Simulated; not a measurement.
Method: DFT PBE, scalar-relativistic, plane waves, PAW. Cutoff 420 eV, Γ-centred meshes of about 0.25 Å⁻¹ or finer for metals and 0.3 Å⁻¹ for insulators (2π included), Gaussian smearing. No spin polarisation.

Relaxed structures of Mg₂Ga₂O₃, with energies over the first row. Coordination counts O atoms around Ga and Mg (those within 1.25 times the shortest such distance or 1.15 times the sum of covalent radii; the shortest distance is added where it is long for a bond).

```json
{"#": "1", "form": "C2/m", "sites": "Mg 4i; Ga 4i; O 4i, 2c", "V (Å³/atom)": "15.3", "coordination": "Mg 5, Ga 1", "ΔE (meV/atom)": "0"}
{"#": "2", "form": "Cmmm", "sites": "Mg 4j; Ga 4g; O 4e, 2c", "V (Å³/atom)": "12.2", "coordination": "Mg 5, Ga 4 from 2.3 Å", "ΔE (meV/atom)": "105"}
```

A further structure, relaxed alike:

Space group P-3m1 (No. 164). a = 3.150 Å, b = 3.150 Å, c = 10.083 Å, α = 90.00°, β = 90.00°, γ = 120.00°
| atom | site | symmetry | x | y | z |
| --- | --- | --- | --- | --- | --- |
| Mg | 2d | 3m. | 0.6667 | 0.3333 | 0.8790 |
| Ga | 2d | 3m. | 0.3333 | 0.6667 | 0.5933 |
| O | 2d | 3m. | 0.3333 | 0.6667 | 0.7730 |
| O | 1a | -3m. | 0.0000 | 0.0000 | 0.0000 |

Task: Where does it fall in the ranking, and at what energy?

Result: It is the lowest, 65 meV/atom below row 1, with space group P-3m1 (No. 164) and 12.4 Å³/atom. Counting O atoms around Ga and Mg, this cell has Mg 6, Ga 1 and row 1 has Mg 5, Ga 1. Mg has 6 O at 2.11–2.19 Å; Ga is surrounded by 1 O at 1.81 Å; around O on a site of symmetry 3m lie 1 Ga at 1.81 Å and 3 Mg at 2.11 Å; O on a site of symmetry -3m has 6 Mg at 2.19 Å.

A magnetic state wasn't ruled out in cells without spin, among them P-3m1. Trial moments fell under 0.15 μB along the way in P-3m1, C2/m and Cmmm; another start might hold them. The further cell has imaginary phonons (to 103i cm⁻¹), so it is a saddle point at this level. Other cells relaxed within their symmetry can be saddle points. Some candidate types were left out of the draw beforehand, so a known form may be missing.

Wall times, where recorded: PBE single point (5 runs, 7 atoms), 5.6 to 23 s each on one thread; PBE cell relaxation (3 runs, 7 atoms), 61 s to 3.7 min each on one thread; PBE phonon run, 6.3 min on 3 threads. They ran on Intel Xeon 6975P-C (Granite Rapids). Launch command of the longest: `dft run input.yaml --threads 3 --pin off --max-ram 7680MiB --backend cpu --events-out ev --progress --plain --runs-dir out`. The times give a sense of scale, and aren't a controlled comparison. The hosts were shared, and the program was a development build.
